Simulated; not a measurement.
# Which functional gives which lattice for LaAg?

Starting cell:

```cif
data_structure
_symmetry_space_group_name_H-M 'Pm-3m'
_symmetry_Int_Tables_number 221
_cell_length_a 3.7600
_cell_length_b 3.7600
_cell_length_c 3.7600
_cell_angle_alpha 90.000
_cell_angle_beta 90.000
_cell_angle_gamma 90.000
_cell_volume 53.16
loop_
_atom_site_label
_atom_site_type_symbol
_atom_site_symmetry_multiplicity
_atom_site_Wyckoff_symbol
_atom_site_fract_x
_atom_site_fract_y
_atom_site_fract_z
_atom_site_occupancy
La1 La 1 a 0.00000 0.00000 0.00000 1
Ag1 Ag 1 b 0.50000 0.50000 0.50000 1
```

Plane waves and PAW, scalar-relativistic (no spin–orbit coupling), 8×8×8 k-mesh. No spin polarisation. In the setting of the table the starting cell (space group Pm-3m) has 3.760 × 3.760 × 3.760 Å. Each functional was followed to zero pressure by scaling the cell, shape and atoms held, then fitted over four more volumes within ±4 % of it.

Task: What cell, stiffness and gap does each give?

Result: 
| functional | V0 (Å³/atom) | cell | B0 (GPa) | B′ from the pressures | gap on the mesh | cutoff (eV) |
| --- | --- | --- | --- | --- | --- | --- |
| PBEsol | 26.37 | 3.750 × 3.750 × 3.750 Å | 59 | 4.2 | zero (metallic on this mesh) | 420 |
| RPBE + D4 | 27.26 | 3.792 × 3.792 × 3.792 Å | 53 | 4.3 | zero (metallic on this mesh) | 420 |
| revPBE + D4 | 27.21 | 3.790 × 3.790 × 3.790 Å | 53 | 4.3 | zero (metallic on this mesh) | 420 |
| revPBE | 28.84 | 3.865 × 3.865 × 3.865 Å | 47 | 4.5 | zero (metallic on this mesh) | 420 |
| BLYP + D3(BJ) | 26.49 | 3.755 × 3.755 × 3.755 Å | 60 | 4.2 | zero (metallic on this mesh) | 420 |

The volumes span 9.4 %, from PBEsol to revPBE. The stiffness doesn't follow the volume steadily: stiffest BLYP + D3(BJ) (60 GPa at 26.49 Å³/atom), softest revPBE (47 GPa at 28.84 Å³/atom), yet BLYP + D3(BJ) is stiffer than PBEsol in a larger cell (60 against 59 GPa). Adding D4 to revPBE pulls the cell in by 5.6 %.

Points behind the fit for revPBE + D4:

```tsv
V (Å³/atom)	E − Emin (meV/atom)	P (GPa)
26.125	7.79	2.38
26.669	1.88	1.13
27.213	0.00	0.00
27.758	1.76	-1.02
28.302	6.79	-1.93
```

Time and hardware: 30 of the runs behind this (inputs of 2 atoms) needed 0.77 to 0.89 s of wall time each (median 0.82 s), on 4 threads of Arm Neoverse V1. Among them: PBEsol single point (6 runs), 0.77 to 0.8 s each; revPBE single point (6 runs), 0.79 to 0.89 s each. Launch command: `dft run input.yaml --threads 4 --pin off --max-ram 6144MiB --backend cpu --events-out ev --progress --plain --runs-dir out`. This isn't a like-for-like benchmark. The hosts were shared with other jobs. The program was a development build.
